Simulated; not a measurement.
The calculation used an electronic-structure code, DFT PBE, scalar-relativistic, plane waves, PAW. Settings: cutoff 420 eV, Γ-centred meshes spaced at most about 0.3 Å⁻¹, and about 0.25 Å⁻¹ or finer for metals (2π included), Gaussian smearing. Spin is collinear in cells that carry moments; the others ran without spin or lost their moments.

All energies are static (0 K, no zero-point motion).

Compare these two cells of PtWSe4, each relaxed at this level.

A. (parallel moments up to 1.6 μB) Space group Cmmm (No. 65), orthorhombic, a = 5.055 Å, b = 8.160 Å, c = 8.251 Å. Around Pt lie 4 Se at 2.40 Å; Se on a site of symmetry m2m is surrounded by 1 W at 2.65 Å, 3 Se at 2.81–2.85 Å and 2 W at 2.90 Å; around Se on a site of symmetry 2/m lie 2 Pt at 2.40 Å and 2 Se at 2.53 Å; around W lie 2 Se at 2.65 Å and 4 Se at 2.90 Å.

B. (no moments) Space group I-42m (No. 121), tetragonal, a = 5.446 Å, c = 12.198 Å. Pt has 4 Se at 2.47 Å; W is surrounded by 4 Se at 2.35 Å; around Se lie 1 W at 2.35 Å and 1 Pt at 2.47 Å.

Question: Which would you expect to be lower, and how large is the difference?

Answer: B is lower, by 0.78 eV/atom. A has space group Cmmm (No. 65), 28.4 Å³/atom and no gap on its mesh; B has space group I-42m (No. 121), 30.2 Å³/atom and no gap. Counting Se atoms around Pt and W (those within 1.25 times the shortest such distance or 1.15 times the sum of covalent radii, 1.27 where that leaves under three; a plus sign parts nearer from farther groups), A has Pt 4, W 2+4 and B has Pt 4, W 4. A holds Se–Se chains (shortest 2.53 Å); in B the shortest Se–Se distance is 3.70 Å. Their magnetic states differ too. Both come from invented guesses.

No dispersion correction is applied, so the spacing and binding between layers, chains or molecules are poorly described (Cmmm, I-42m), and this can change margins and order among such cells. These runs have no spin–orbit coupling, which can matter for Pt and W. Another magnetic order may lie lower. Cells relaxed within their symmetry can be saddle points.
